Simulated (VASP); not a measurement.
**ZrH6: single point with PBE**

Crystal: ZrH6.

```
CELL_PARAMETERS angstrom
3.36885 0.00000 0.00000
0.00000 3.36885 0.00000
0.00000 0.00000 3.36885
ATOMIC_POSITIONS crystal
Zr 0.50000 0.50000 0.50000
H 0.00000 0.00000 0.65114
H 0.00000 0.00000 0.34886
H 0.00000 0.65114 0.00000
H 0.00000 0.34886 0.00000
H 0.34886 0.00000 0.00000
H 0.65114 0.00000 0.00000
```

The cell was built by a generator and needn't be a form met in nature.

The cell isn't the ideal one: species swapped into the CeB6 type (Pm-3m, No. 221).

| Item | Value |
| --- | --- |
| Program | VASP 6.6.1 |
| Task | single point |
| Functional | PBE |
| Potentials or basis | VASP PAW PBE potentials, release 64 (Zr_sv, H) |
| Cutoff | 520 eV |
| k mesh | 12 × 12 × 12 |
| Occupations | gaussian, width 0.1 eV |
| Spin | no spin polarisation |
| Dipole correction | no |
| Further INCAR settings | ALGO = Fast; EDIFF = 1e-07; NBANDS = 18 |

The pressure is -0.3 GPa, the largest force is 0.003 eV/Å and the band gap on the k mesh is none (metal or under the smearing width).

Forces in eV/Å, atoms in the order of the input:
```
Zr   0.000  0.000  0.000
H    0.000  0.000 -0.003
H    0.000  0.000  0.003
H    0.000 -0.003  0.000
H    0.000  0.003  0.000
H    0.003  0.000  0.000
H   -0.003  0.000  0.000
```

Levels at points of the mesh, in eV from the Fermi level:
```
           k point  band 7  band 8  band 9  band 10  band 11  band 12
(0.00, 0.00, 0.00)   -6.38    0.99    0.99     0.99     1.82     1.82
(0.50, 0.00, 0.00)   -4.80   -1.86   -1.38    -1.38     2.47     3.15
(0.50, 0.50, 0.00)   -8.35   -2.57    0.27     0.27     0.94     2.73
(0.50, 0.50, 0.50)   -9.20   -6.20    2.69     2.69     2.69     3.78
```

Run time: 54 s on 1 thread of AMD EPYC 9R45 (Zen 5) (shared host), peak memory 0.15 GiB.
